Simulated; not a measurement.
**Hf started in the widest void in monoclinic HfO2, 97 atoms, charge +3 (first site at 0.556, 0.282, 0.501 in fractions of the cell)**

All numbers come from an electronic-structure code (PAW, plane waves, no spin–orbit coupling) at the single k point (¼, ¼, ¼) without its symmetry partners. The atoms were relaxed with PBEsol in a fixed cell; other functionals are single points on those atoms unless said otherwise. The valence top and gap of the host come from its small cell on a dense mesh, with the band extrema sought between the mesh points, lined up by the mean potential, PBEsol gap 3.97 eV, HSE06 gap 5.67 eV, r²SCAN gap 4.58 eV. The charge correction uses an assumed dielectric constant of 18.

Relaxed structure:

```
CELL_PARAMETERS angstrom
10.19203 0.00000 -0.02812
0.00000 10.35305 0.00000
-1.73065 0.00000 10.39827
ATOMIC_POSITIONS crystal
Hf 0.13917 0.01929 0.10677
Hf 0.13772 0.01989 0.60526
Hf 0.14325 0.52492 0.10791
Hf 0.13694 0.52462 0.60522
Hf 0.64156 0.01489 0.09647
Hf 0.64188 0.00491 0.60681
Hf 0.63717 0.52359 0.10062
Hf 0.64199 0.53665 0.60276
Hf 0.35874 0.26903 0.14814
Hf 0.33661 0.27100 0.66203
Hf 0.36290 0.77385 0.14731
Hf 0.35909 0.77150 0.64826
Hf 0.87058 0.27148 0.13463
Hf 0.86959 0.27125 0.64358
Hf 0.86279 0.77120 0.14623
Hf 0.86669 0.77193 0.64693
Hf 0.35631 0.48479 0.39644
Hf 0.36013 0.47958 0.90117
Hf 0.36140 0.97949 0.39787
Hf 0.36185 0.97836 0.89823
Hf 0.86588 0.48185 0.39087
Hf 0.86814 0.48565 0.90003
Hf 0.86355 0.97705 0.39417
Hf 0.86196 0.97725 0.89520
Hf 0.13841 0.23007 0.35684
Hf 0.13245 0.22899 0.86316
Hf 0.13943 0.73186 0.35503
Hf 0.14197 0.73077 0.85649
Hf 0.65756 0.22844 0.31670
Hf 0.63789 0.22736 0.85349
Hf 0.63814 0.73047 0.35121
Hf 0.63669 0.72775 0.85540
Hf 0.56685 0.26822 0.52829
O 0.04351 0.17400 0.16801
O 0.03876 0.17091 0.67272
O 0.03733 0.67102 0.17165
O 0.03815 0.67210 0.67107
O 0.53403 0.16351 0.16244
O 0.52055 0.15725 0.67389
O 0.53495 0.66782 0.17160
O 0.53375 0.66868 0.67329
O 0.46541 0.41641 0.08428
O 0.45781 0.41693 0.58078
O 0.46633 0.91699 0.07744
O 0.46520 0.91432 0.57881
O 0.96795 0.42436 0.08063
O 0.96086 0.42285 0.57839
O 0.96267 0.92131 0.08203
O 0.96125 0.92380 0.58138
O 0.47149 0.32815 0.34138
O 0.45951 0.33136 0.83005
O 0.46743 0.83810 0.32810
O 0.46419 0.83130 0.83049
O 0.96272 0.32964 0.32720
O 0.95204 0.32888 0.83009
O 0.96385 0.83115 0.33188
O 0.96600 0.82997 0.83114
O 0.03530 0.08255 0.42160
O 0.03420 0.07980 0.92185
O 0.03751 0.58276 0.42040
O 0.04067 0.58222 0.92245
O 0.53273 0.09251 0.42704
O 0.53538 0.08009 0.91775
O 0.53187 0.58642 0.42356
O 0.53397 0.58078 0.92133
O 0.22841 0.38159 0.24572
O 0.21174 0.38333 0.74866
O 0.22440 0.88020 0.24287
O 0.22406 0.88056 0.74183
O 0.73094 0.37951 0.22577
O 0.69806 0.35967 0.70675
O 0.72344 0.87741 0.23958
O 0.72559 0.87037 0.74174
O 0.27537 0.12958 0.01348
O 0.27609 0.13246 0.51477
O 0.27895 0.63018 0.01252
O 0.27628 0.62989 0.51077
O 0.77638 0.13054 0.00392
O 0.76283 0.14143 0.50587
O 0.77690 0.63082 0.00888
O 0.77730 0.63445 0.50831
O 0.27817 0.12235 0.26427
O 0.26978 0.12249 0.76693
O 0.27766 0.62438 0.26190
O 0.27731 0.62060 0.76136
O 0.78952 0.11235 0.24760
O 0.77094 0.11479 0.75585
O 0.77576 0.62064 0.25838
O 0.77672 0.61462 0.75888
O 0.21982 0.37283 0.49588
O 0.22256 0.37030 0.99647
O 0.22307 0.87314 0.49224
O 0.22396 0.87181 0.99270
O 0.71937 0.37989 0.47547
O 0.72628 0.37352 0.97826
O 0.72386 0.87424 0.48952
O 0.72408 0.87028 0.98881
```

Chemical potentials μ are those of reference phases of the elements at zero temperature by the same functional (the usual solids, diamond for C, grey Sn, and the molecules H2, N2, O2, F2, Cl2, Br2 and S8).

| functional | E(defect) − E(host) − Σ nμ + q·E_VBM (eV) | monopole (eV) | alignment (eV) | formation energy at E_F = VBM (eV) | moment (μB) | wall time, shared host |
| --- | --- | --- | --- | --- | --- | --- |
| PBEsol | -6.47 | 0.99 | 0.87 | -4.61 | 1.0 | 16 s on NVIDIA H100 (relaxation) |

Estimate the formation energy and moment that HSE06 gives on these atoms.

-7.19 eV at E_F = VBM (-9.08 eV before the monopole term 0.99 eV and the alignment 0.90 eV), moment 1.0 μB. r²SCAN gives -5.15 eV.

HSE06 one-electron levels near the gap (the ten most localised at most), from the host's valence top, not corrected for the charge's images:

| level (eV) | spin | filling | atoms sharing it | element of the atom with most weight |
| --- | --- | --- | --- | --- |
| -0.30 | up | 1.00 | 34.8 | spread |
| -0.30 | down | 1.00 | 35.1 | spread |
| -0.02 | up | 1.00 | 30.1 | spread |
| -0.02 | down | 1.00 | 30.8 | spread |
| 0.00 | down | 1.00 | 31.4 | spread |
| 0.00 | up | 1.00 | 33.2 | spread |
| 3.55 | up | 1.00 | 6.1 | Hf |
| 5.15 | down | 0.00 | 11.6 | Hf |
| 5.32 | up | 0.00 | 11.1 | Hf |
| 5.53 | down | 0.00 | 11.8 | Hf |

r²SCAN one-electron levels near the gap (the ten most localised at most), from the host's valence top, not corrected for the charge's images:

```csv
level (eV),spin,filling,atoms sharing it,element of the atom with most weight
-0.27,up,1.00,36.8,spread
-0.19,down,1.00,36.5,spread
-0.02,up,1.00,30.4,spread
-0.01,down,1.00,28.5,O
0.00,up,1.00,30.2,spread
0.01,down,1.00,27.0,O
3.11,up,1.00,6.3,Hf
4.09,down,0.00,11.3,Hf
4.26,up,0.00,10.6,Hf
4.44,down,0.00,11.5,Hf
```

All elements are taken at their own reference at once; growth conditions shift these energies, within the limits that competing phases set.

One k point and a cell of this size can leave errors of several tenths of an eV in such numbers.
